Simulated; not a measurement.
# ThGa2: finding the volume of zero pressure

The cell of ThGa2 is brought to zero pressure in steps from a wide start, first on a coarse mesh.

Computed with an electronic-structure code (DFT PBEsol, scalar-relativistic, plane waves, PAW, unless a step's input says otherwise).

### 1 The system as given

It takes space group P6/mmm (No. 191, hexagonal). The conventional cell has a = 4.207 Å, b = 4.207 Å, c = 4.555 Å, α = 90.00°, β = 90.00°, γ = 120.00°. Around Th (site symmetry 6/mmm) lie 12 Ga at 3.33 Å. Ga (site symmetry -6m2) is surrounded by 3 Ga at 2.43 Å.

As a file:

```cif
data_structure
_symmetry_space_group_name_H-M 'P 1'
_symmetry_Int_Tables_number 1
_cell_length_a 4.2070
_cell_length_b 4.2070
_cell_length_c 4.5552
_cell_angle_alpha 90.000
_cell_angle_beta 90.000
_cell_angle_gamma 120.000
_cell_volume 69.82
loop_
_atom_site_label
_atom_site_type_symbol
_atom_site_fract_x
_atom_site_fract_y
_atom_site_fract_z
_atom_site_occupancy
Th1 Th 0.00000 0.00000 0.00000 1
Ga1 Ga 0.33333 0.66667 0.50000 1
Ga2 Ga 0.66667 0.33333 0.50000 1
```

### 2 Coarse mesh, 23.27 Å³/atom

input.yaml

```yaml
crystal:
  lattice:
    - [4.2070222396, 0.0, 0.0]
    - [-2.1035111198, 3.6433881337, 0.0]
    - [0.0, 0.0, 4.5552040801]
  atoms:
    - { symbol: Th, position: [0.0, 0.0, 0.0] }
    - { symbol: Ga, position: [0.3333333333, 0.6666666667, 0.5] }
    - { symbol: Ga, position: [0.6666666667, 0.3333333333, 0.5] }
basis:
  ecutwfc: 420
kpoints:
  mp_grid: { grid: [6, 6, 4] }
hamiltonian:
  xc: pbesol
scf:
  occupations: { method: gaussian, width: 0.1 }
output:
  forces: true
  stress: true
  eigenvalues: true
relax:
  adjacent_minimum: "off"
  f_tol: 0.03
  max_steps: 40
  cell: { stress_tol: 0.3, fix: [volume] }
```

On the command line:

```sh
$ dft run input.yaml --threads 2 --pin off --max-ram 5632MiB --backend cpu --events-out ev --progress --plain --runs-dir out
```

Standard output, cut to the lines that bear on the results:

```text
Warning: RAYON_NUM_THREADS=2 ignored (pool sized by the plan → 2); use --threads N
[...]
Pseudopotentials: kind: paw
Pseudopotential: Th, paw, valence charge 12, recommended cutoff 420 eV (normal), Th.paw
Pseudopotential: Ga, paw, valence charge 13, recommended cutoff 420 eV (normal), Ga.paw
Functional definition: PBEsol
[...]
Crystal: 3 atoms, lattice volume = 69.821 Å³
Basis set: ecut = 420 eV, 1377 PW (Γ), exchange–correlation on 60×60×64 points (8 copies of the dense FFT grid, shifted against one another)
Bands: 23, of which v1, the nominal top of the filled ones, is band 19 counted from 1 (18 counted from 0)
Symmetry: 24 space group operations
Space group: P6/mmm (ITA 191), of the structure as read, at distance tolerance 4.1e-5 Å
k-points: 21 of 144
[...]
SCF iter   1: F=—  HF=-20544.331088 eV  |F-HF|=—  |Δ(HF+E_count)|=         —  Δρ=3.67e-3  dr2=1.10e-2  ethr=1.77e-3  ⟨swp⟩=5.0  Hψ=1873  notcnv=0
[...]
relax step   1: F+E_penalty+E_count = -20544.32827160 eV  Δ(F+E_penalty+E_count) = +0.000e0 eV  max|allowed force component| = 1.357e-16 eV/Å  Δτ_max = 0.0000 Å  P = -5.852 GPa  Ω = 69.821 Å³  fix = [volume]  reactions: volume -5.852 GPa  (7 SCF iters, dr2 threshold 1.00e-7 eV, accepted)
[...]
SCF converged after 5 iterations
Free energy (F): -20544.404605 eV
[...]
E sigma→0 (E₀):  -20544.401085 eV
Entropy (-TS):   -0.007041 eV (-2.347 meV/atom)
Fermi energy:    12.140552 eV
[...]
--- Forces (eV/Å), atoms counted from 1 ---
  atom   1  Th     0.00000000    -0.00000000     0.00000000
  atom   2  Ga     0.00000000    -0.00000000     0.00000000
  atom   3  Ga     0.00000000     0.00000000    -0.00000000
[...]
--- Stress (GPa, compression-positive) ---
       -6.620243       0.000000      -0.000000
        0.000000      -6.620243      -0.000000
       -0.000000      -0.000000      -6.615524
  P = ⅓ Tr σ = -6.6187 GPa (-66.187 kbar)
--- Band table (eV; the first three rows and the last of 21) ---
  k-point 0: bands = ["-27.7297", "-5.5287", "-5.3497", "-5.3497", "-2.5239", "-2.4809", "-2.4809", "-2.4306", "-2.4306", "-2.2961", "-2.2961", "-2.2019", "-2.2019", "-2.1426", "2.5827", "10.8707", "10.8707", "11.1313", "11.7157", "11.8200", "13.4557", "13.4557", "13.9310"]
[...]
--- Relaxed structure (3 steps of the walk, 3 accepted, 1 SCFs on fresh bases) ---
  F+E_penalty+E_count = -20544.40460483 eV   max|allowed force component| = 2.313e-16 eV/Å   (the final SCF, on the basis selected at the relaxed cell)
  cell:  # Å, volume = 69.8213 Å³
    - [4.3134451816375705, 4.197699226939764e-33, 2.6235620168373527e-34]
    - [-2.1567225908187853, 3.735553105129719, -9.832048589612746e-34]
    - [2.8406934223290187e-34, -1.0652600333733821e-33, 4.333201534786901]
  atoms:
    - { symbol: Th, position: [1.1762315074600967e-34, 1.2334224002345672e-34, 0.0] }
    - { symbol: Ga, position: [0.33333333333333326, 0.6666666666666665, 0.5] }
    - { symbol: Ga, position: [0.6666666666666666, 0.33333333333333326, 0.5] }
```

Run time: 6.1 s. Hardware: 2 threads of Arm Neoverse V2, shared host; peak memory 0.38 GiB.

Step by step:

| step | E - E(step 1) (eV/cell) | largest force component (eV/Å) | pressure (GPa) | volume (Å³) |
| --- | --- | --- | --- | --- |
| 1 | 0.0000 | 0.0000 | -5.85 | 69.82 |
| 2 | -0.0753 | 0.0000 | -6.56 | 69.82 |
| 3 | -0.0763 | 0.0000 | -6.62 | 69.82 |
| 4 | -0.0763 | 0.0000 | -6.62 | 69.82 |

Step 1 is the start. Step 4 repeats the geometry before it on a plane-wave basis chosen anew for that cell, so its energy is not comparable with the rows above.

|  | before | after | change |
| --- | --- | --- | --- |
| a (Å) | 4.207 | 4.313 | +2.5 % |
| b (Å) | 4.207 | 4.313 | +2.5 % |
| c (Å) | 4.555 | 4.333 | -4.9 % |
| volume (Å³/atom) | 23.27 | 23.27 | 0.0 % |
| shortest distance (Å) | 2.429 | 2.490 | +2.5 % |
| space group (0.01 Å) | P6/mmm | P6/mmm | same |

The run keeps the 24 symmetry operations of the start, so it could not have lowered the symmetry.

### 3 Coarse mesh, 22.25 Å³/atom

Changes to input.yaml since step 2:

```diff
@@ -2,5 +2,5 @@
   lattice:
-    - [4.2070222396, 0.0, 0.0]
-    - [-2.1035111198, 3.6433881337, 0.0]
-    - [0.0, 0.0, 4.5552040801]
+    - [4.249045662, 0.0, 0.0]
+    - [-2.124522831, 3.6797814851, 0.0]
+    - [0.0, 0.0, 4.2685070538]
   atoms:
```

On the command line:

```sh
$ dft run input.yaml --threads 2 --pin off --max-ram 5632MiB --backend cpu --events-out ev --progress --plain --runs-dir out
```

Standard output, cut to the lines that bear on the results:

```text
[...]
relax step   3: F+E_penalty+E_count = -20544.49909629 eV  Δ(F+E_penalty+E_count) = -3.705e-6 eV  max|allowed force component| = 3.701e-17 eV/Å  Δτ_max = 0.0000 Å  P = -3.044 GPa  Ω = 66.740 Å³  fix = [volume]  reactions: volume -3.044 GPa  stress off target by 3.87e-3 GPa on what of the [...]
SCF converged after 5 iterations
Free energy (F): -20544.499096 eV
[...]
E sigma→0 (E₀):  -20544.496718 eV
Entropy (-TS):   -0.004757 eV (-1.586 meV/atom)
Fermi energy:    12.806164 eV
[...]
--- Forces (eV/Å), atoms counted from 1 ---
  atom   1  Th     0.00000000     0.00000000     0.00000000
  atom   2  Ga     0.00000000     0.00000000     0.00000000
  atom   3  Ga     0.00000000    -0.00000000    -0.00000000
[...]
--- Stress (GPa, compression-positive) ---
       -3.046091      -0.000000      -0.000000
        0.000000      -3.046091       0.000000
[...]
--- Band table (eV; the first three rows and the last of 21) ---
  k-point 0: bands = ["-26.9046", "-4.7386", "-4.5485", "-4.5485", "-1.9070", "-1.8541", "-1.8541", "-1.8016", "-1.8016", "-1.6499", "-1.6499", "-1.5503", "-1.5503", "-1.4867", "3.0397", "11.4420", "11.4420", "11.7346", "12.4233", "12.5365", "14.1951", "14.1951", "14.7266"]
[...]
--- Relaxed structure (2 steps of the walk, 2 accepted, 1 SCFs on fresh bases) ---
  F+E_penalty+E_count = -20544.49909629 eV   max|allowed force component| = 3.701e-17 eV/Å   (the final SCF, on the basis selected at the relaxed cell)
  cell:  # Å, volume = 66.7405 Å³
    - [4.257328474707995, 0.0, 6.724822389713252e-35]
    - [-2.1286642373539975, 3.6869546113519793, 1.9933056906863577e-34]
    - [6.755623283336759e-35, 2.7022493133347037e-34, 4.251914088424671]
  atoms:
    - { symbol: Th, position: [-1.3359275876653202e-34, -9.59532944820661e-35, -1.0295115178936058e-84] }
    - { symbol: Ga, position: [0.33333333333333337, 0.6666666666666667, 0.5] }
    - { symbol: Ga, position: [0.6666666666666667, 0.33333333333333337, 0.5] }
```

Wall time 4.1 s (2 threads of Arm Neoverse V2, shared host); peak memory 0.37 GiB.

### 4 Coarse mesh, 21.54 Å³/atom

Changes to input.yaml since step 3:

```diff
@@ -2,5 +2,5 @@
   lattice:
-    - [4.249045662, 0.0, 0.0]
-    - [-2.124522831, 3.6797814851, 0.0]
-    - [0.0, 0.0, 4.2685070538]
+    - [4.2117183263, 0.0, 0.0]
+    - [-2.1058591631, 3.6474550641, 0.0]
+    - [0.0, 0.0, 4.2063619461]
   atoms:
```

On the command line:

```sh
$ dft run input.yaml --threads 2 --pin off --max-ram 5632MiB --backend cpu --events-out ev --progress --plain --runs-dir out
```

Standard output, cut to the lines that bear on the results:

```text
[...]
relax step   3: F+E_penalty+E_count = -20544.51949963 eV  Δ(F+E_penalty+E_count) = +9.408e-6 eV  max|allowed force component| = 2.467e-17 eV/Å  Δτ_max = 0.0000 Å  P = +0.056 GPa  Ω = 64.618 Å³  fix = [volume]  reactions: volume +0.056 GPa  stress off target by 6.50e-3 GPa on what of the [...]
SCF converged after 4 iterations
Free energy (F): -20544.519500 eV
[...]
E sigma→0 (E₀):  -20544.517896 eV
Entropy (-TS):   -0.003206 eV (-1.069 meV/atom)
Fermi energy:    13.308002 eV
[...]
--- Forces (eV/Å), atoms counted from 1 ---
  atom   1  Th     0.00000000     0.00000000     0.00000000
  atom   2  Ga    -0.00000000    -0.00000000     0.00000000
  atom   3  Ga     0.00000000     0.00000000     0.00000000
[...]
--- Stress (GPa, compression-positive) ---
        0.052809      -0.000000       0.000000
       -0.000000       0.052809       0.000000
        0.000000       0.000000       0.062558
  P = ⅓ Tr σ = 0.0561 GPa (0.561 kbar)
--- Band table (eV; the first three rows and the last of 21) ---
  k-point 0: bands = ["-26.2959", "-4.1555", "-3.9610", "-3.9610", "-1.4513", "-1.3907", "-1.3907", "-1.3365", "-1.3365", "-1.1705", "-1.1705", "-1.0682", "-1.0682", "-1.0013", "3.3850", "11.8623", "11.8623", "12.1801", "12.9549", "13.0583", "14.7406", "14.7406", "15.3149"]
[...]
--- Relaxed structure (2 steps of the walk, 2 accepted, 1 SCFs on fresh bases) ---
  F+E_penalty+E_count = -20544.51949963 eV   max|allowed force component| = 2.467e-17 eV/Å   (the final SCF, on the basis selected at the relaxed cell)
  cell:  # Å, volume = 64.6184 Å³
    - [4.21848044031825, -2.8913780970178952e-11, 0.0]
    - [-2.109240220134085, 3.653311226697826, 0.0]
    - [0.0, 0.0, 4.192887377607404]
  atoms:
    - { symbol: Th, position: [-4.221904250614668e-35, -2.3467564346403828e-35, 0.0] }
    - { symbol: Ga, position: [0.33333333333333337, 0.6666666666666667, 0.5] }
    - { symbol: Ga, position: [0.6666666666666666, 0.33333333333333337, 0.5] }
```

It took 4.1 s on 2 threads of Arm Neoverse V2, shared host; peak memory 0.37 GiB.

### 5 Fine mesh, 21.54 Å³/atom

input.yaml

```yaml
crystal:
  lattice:
    - [4.2184804403, 0.0, 0.0]
    - [-2.1092402201, 3.6533112267, 0.0]
    - [0.0, 0.0, 4.1928873776]
  atoms:
    - { symbol: Th, position: [0.0, 0.0, 0.0] }
    - { symbol: Ga, position: [0.3333333333, 0.6666666667, 0.5] }
    - { symbol: Ga, position: [0.6666666667, 0.3333333333, 0.5] }
basis:
  ecutwfc: 420
kpoints:
  mp_grid: { grid: [12, 12, 10] }
hamiltonian:
  xc: pbesol
scf:
  occupations: { method: gaussian, width: 0.1 }
output:
  forces: true
  stress: true
  eigenvalues: true
relax:
  adjacent_minimum: "off"
  f_tol: 0.005
  max_steps: 40
  cell: { stress_tol: 0.05, fix: [volume] }
checkpoint:
  read: start.run
  write: ck
  compress: false
  write_wavefunctions: false
  write_every: 100000
```

On the command line:

```sh
$ dft run input.yaml --threads 2 --pin off --max-ram 5632MiB --backend cpu --events-out ev --progress --plain --runs-dir out
```

Standard output, cut to the lines that bear on the results:

```text
[...]
relax step   2: F+E_penalty+E_count = -20544.52698520 eV  Δ(F+E_penalty+E_count) = -5.071e-9 eV  max|allowed force component| = 5.551e-17 eV/Å  Δτ_max = 0.0000 Å  P = +0.049 GPa  Ω = 64.618 Å³  fix = [volume]  reactions: volume +0.049 GPa  stress off target by 1.25e-2 GPa on what of the [...]
SCF converged after 5 iterations
Free energy (F): -20544.526985 eV
[...]
E sigma→0 (E₀):  -20544.525219 eV
Entropy (-TS):   -0.003532 eV (-1.177 meV/atom)
Fermi energy:    13.576366 eV
[...]
--- Forces (eV/Å), atoms counted from 1 ---
  atom   1  Th     0.00000000     0.00000000     0.00000000
  atom   2  Ga     0.00000000    -0.00000000     0.00000000
  atom   3  Ga     0.00000000     0.00000000    -0.00000000
[...]
--- Stress (GPa, compression-positive) ---
        0.042432       0.000000       0.000000
        0.000000       0.042432       0.000000
        0.000000       0.000000       0.061111
  P = ⅓ Tr σ = 0.0487 GPa (0.487 kbar)
--- Band table (eV; the first three rows and the last of 114) ---
  k-point 0: bands = ["-26.2971", "-4.1492", "-3.9647", "-3.9647", "-1.4466", "-1.3880", "-1.3880", "-1.3319", "-1.3319", "-1.1679", "-1.1679", "-1.0635", "-1.0635", "-0.9965", "3.3875", "11.8620", "11.8620", "12.1799", "12.9568", "13.0563", "14.7424", "14.7424", "15.3142"]
[...]
--- Relaxed structure (1 steps of the walk, 1 accepted, 1 SCFs on fresh bases) ---
  F+E_penalty+E_count = -20544.52698520 eV   max|allowed force component| = 5.551e-17 eV/Å   (the final SCF, on the basis selected at the relaxed cell)
  cell:  # Å, volume = 64.6184 Å³
    - [4.218480440318727, -2.8867594084337642e-11, 0.0]
    - [-2.1092402201343634, 3.6533112266982157, 0.0]
    - [0.0, 0.0, 4.1928873776]
  atoms:
    - { symbol: Th, position: [0.0, 0.0, 0.0] }
    - { symbol: Ga, position: [0.33333333333333337, 0.6666666666666665, 0.5] }
    - { symbol: Ga, position: [0.6666666666666665, 0.3333333333333333, 0.5] }
```

Run time: 10 s. Hardware: 2 threads of Arm Neoverse V2, shared host; peak memory 0.46 GiB.

start.run is the saved state of the run that this one goes on from; the log says what is read from it.

### 6 Fine mesh, 21.63 Å³/atom

Changes to input.yaml since step 5:

```diff
@@ -2,5 +2,5 @@
   lattice:
-    - [4.2184804403, 0.0, 0.0]
-    - [-2.1092402201, 3.6533112267, 0.0]
-    - [0.0, 0.0, 4.1928873776]
+    - [4.224097598, 0.0, 0.0]
+    - [-2.112048799, 3.658175828, 0.0]
+    - [0.0, 0.0, 4.1984704566]
   atoms:
@@ -26,7 +26 @@
   cell: { stress_tol: 0.05, fix: [volume] }
-checkpoint:
-  read: start.run
-  write: ck
-  compress: false
-  write_wavefunctions: false
-  write_every: 100000
```

On the command line:

```sh
$ dft run input.yaml --threads 2 --pin off --max-ram 5632MiB --backend cpu --events-out ev --progress --plain --runs-dir out
```

Standard output, cut to the lines that bear on the results:

```text
[...]
relax step   3: F+E_penalty+E_count = -20544.52673415 eV  Δ(F+E_penalty+E_count) = -7.756e-7 eV  max|allowed force component| = 1.110e-16 eV/Å  Δτ_max = 0.0000 Å  P = -0.360 GPa  Ω = 64.877 Å³  fix = [volume]  reactions: volume -0.360 GPa  stress off target by 1.34e-2 GPa on what of the [...]
SCF converged after 4 iterations
Free energy (F): -20544.526734 eV
[...]
E sigma→0 (E₀):  -20544.524958 eV
Entropy (-TS):   -0.003553 eV (-1.184 meV/atom)
Fermi energy:    13.514391 eV
[...]
--- Forces (eV/Å), atoms counted from 1 ---
  atom   1  Th     0.00000000    -0.00000000     0.00000000
  atom   2  Ga     0.00000000    -0.00000000    -0.00000000
  atom   3  Ga     0.00000000     0.00000000     0.00000000
[...]
--- Stress (GPa, compression-positive) ---
       -0.366544       0.000000      -0.000000
        0.000000      -0.366544      -0.000000
       -0.000000      -0.000000      -0.346410
  P = ⅓ Tr σ = -0.3598 GPa (-3.598 kbar)
--- Band table (eV; the first three rows and the last of 114) ---
  k-point 0: bands = ["-26.3732", "-4.2223", "-4.0378", "-4.0378", "-1.5036", "-1.4460", "-1.4460", "-1.3901", "-1.3901", "-1.2279", "-1.2279", "-1.1238", "-1.1238", "-1.0571", "3.3437", "11.8102", "11.8102", "12.1241", "12.8894", "12.9922", "14.6743", "14.6743", "15.2405"]
[...]
--- Relaxed structure (2 steps of the walk, 2 accepted, 1 SCFs on fresh bases) ---
  F+E_penalty+E_count = -20544.52673415 eV   max|allowed force component| = 1.110e-16 eV/Å   (the final SCF, on the basis selected at the relaxed cell)
  cell:  # Å, volume = 64.8768 Å³
    - [4.223056903899559, 0.0, 0.0]
    - [-2.1115284519497797, 3.657274560404277, 0.0]
    - [0.0, 0.0, 4.2005399820962]
  atoms:
    - { symbol: Th, position: [-2.1411378503208074e-36, 5.849697393085254e-36, 0.0] }
    - { symbol: Ga, position: [0.33333333333333337, 0.6666666666666667, 0.5000000000000001] }
    - { symbol: Ga, position: [0.6666666666666667, 0.33333333333333337, 0.5000000000000001] }
```

Wall time 14 s (2 threads of Arm Neoverse V2, shared host); peak memory 0.47 GiB.

### 7 Fine mesh, 21.55 Å³/atom

Changes to input.yaml since step 6:

```diff
@@ -2,5 +2,5 @@
   lattice:
-    - [4.224097598, 0.0, 0.0]
-    - [-2.112048799, 3.658175828, 0.0]
-    - [0.0, 0.0, 4.1984704566]
+    - [4.2181044089, 0.0, 0.0]
+    - [-2.1090522045, 3.6529855739, 0.0]
+    - [0.0, 0.0, 4.1956138933]
   atoms:
```

On the command line:

```sh
$ dft run input.yaml --threads 2 --pin off --max-ram 5632MiB --backend cpu --events-out ev --progress --plain --runs-dir out
```

Standard output, cut to the lines that bear on the results:

```text
Warning: RAYON_NUM_THREADS=2 ignored (pool sized by the plan → 2); use --threads N
[...]
[... 4 set-up lines as earlier in the session ...]
[...]
Crystal: 3 atoms, lattice volume = 64.649 Å³
Basis set: ecut = 420 eV, 1233 PW (Γ), exchange–correlation on 60×60×60 points (8 copies of the dense FFT grid, shifted against one another)
Bands: 23, of which v1, the nominal top of the filled ones, is band 19 counted from 1 (18 counted from 0)
[... 1 set-up line as earlier in the session ...]
Space group: P6/mmm (ITA 191), of the structure as read, at distance tolerance 4.0e-5 Å
k-points: 114 of 1440
[...]
SCF iter   1: F=—  HF=-20544.529248 eV  |F-HF|=—  |Δ(HF+E_count)|=         —  Δρ=3.38e-3  dr2=8.25e-3  ethr=1.77e-3  ⟨swp⟩=5.1  Hψ=10191  notcnv=0
[...]
        0.000000       0.017495      -0.000000
       -0.000000      -0.000000      -0.015306
  P = ⅓ Tr σ = 0.0066 GPa (0.066 kbar)
--- Band table (eV; the first three rows and the last of 114) ---
  k-point 0: bands = ["-26.3064", "-4.1590", "-3.9728", "-3.9728", "-1.4537", "-1.3951", "-1.3951", "-1.3389", "-1.3389", "-1.1751", "-1.1751", "-1.0704", "-1.0704", "-1.0034", "3.3812", "11.8591", "11.8591", "12.1722", "12.9454", "13.0528", "14.7352", "14.7352", "15.3049"]
[...]
--- Relaxed structure (1 steps of the walk, 1 accepted, 1 SCFs on fresh bases) ---
  F+E_penalty+E_count = -20544.52698827 eV   max|allowed force component| = 9.252e-17 eV/Å   (the final SCF, on the basis selected at the relaxed cell)
  cell:  # Å, volume = 64.6488 Å³
    - [4.218104408886985, 2.8867493029637726e-11, 0.0]
    - [-2.1090522044684925, 3.652985573896838, 0.0]
    - [0.0, 0.0, 4.1956138933]
  atoms:
    - { symbol: Th, position: [0.0, 0.0, 0.0] }
    - { symbol: Ga, position: [0.3333333333333333, 0.6666666666666666, 0.5] }
    - { symbol: Ga, position: [0.6666666666666665, 0.3333333333333333, 0.5] }
```

It took 9.3 s on 2 threads of Arm Neoverse V2, shared host; peak memory 0.46 GiB.

The steps of the relaxation:

```
step  E - E(step 1) (eV/cell)  largest force component (eV/Å)  pressure (GPa)  volume (Å³)
   1                   0.0000                          0.0000            0.01        64.65
   2                   0.0000                          0.0000            0.01        64.65
```

Step 1 is the start. Step 2 repeats the geometry before it on a plane-wave basis chosen anew for that cell, so its energy is not comparable with the rows above.

|  | before | after | change |
| --- | --- | --- | --- |
| a (Å) | 4.218 | 4.218 | 0.0 % |
| b (Å) | 4.218 | 4.218 | 0.0 % |
| c (Å) | 4.196 | 4.196 | 0.0 % |
| volume (Å³/atom) | 21.55 | 21.55 | 0.0 % |
| shortest distance (Å) | 2.435 | 2.435 | 0.0 % |
| space group (0.01 Å) | P6/mmm | P6/mmm | same |

The run keeps the 24 symmetry operations of the start, so it could not have lowered the symmetry.

### 8 Pressure against volume

```csv
mesh,volume (Å³/atom),pressure (GPa),gap on the mesh
6×6×4,23.274,-6.62,none (metal)
6×6×4,22.247,-3.04,none (metal)
6×6×4,21.539,0.06,none (metal)
12×12×10,21.539,0.05,none (metal)
12×12×10,21.626,-0.36,none (metal)
12×12×10,21.550,0.01,none (metal)
```

### 9 Results

| quantity | value |
| --- | --- |
| relaxed cell | a = 4.218 Å, b = 4.218 Å, c = 4.196 Å, α = 90.00°, β = 90.00°, γ = 120.00° |
| volume | 21.55 Å³/atom |
| pressure left | 0.01 GPa |
| gap on the mesh | none (metal) |

What this shows: 6 runs bring the pressure to 0.01 GPa, at 93 % of the first volume. Spin-orbit coupling is left out, which matters for the bands of Th.
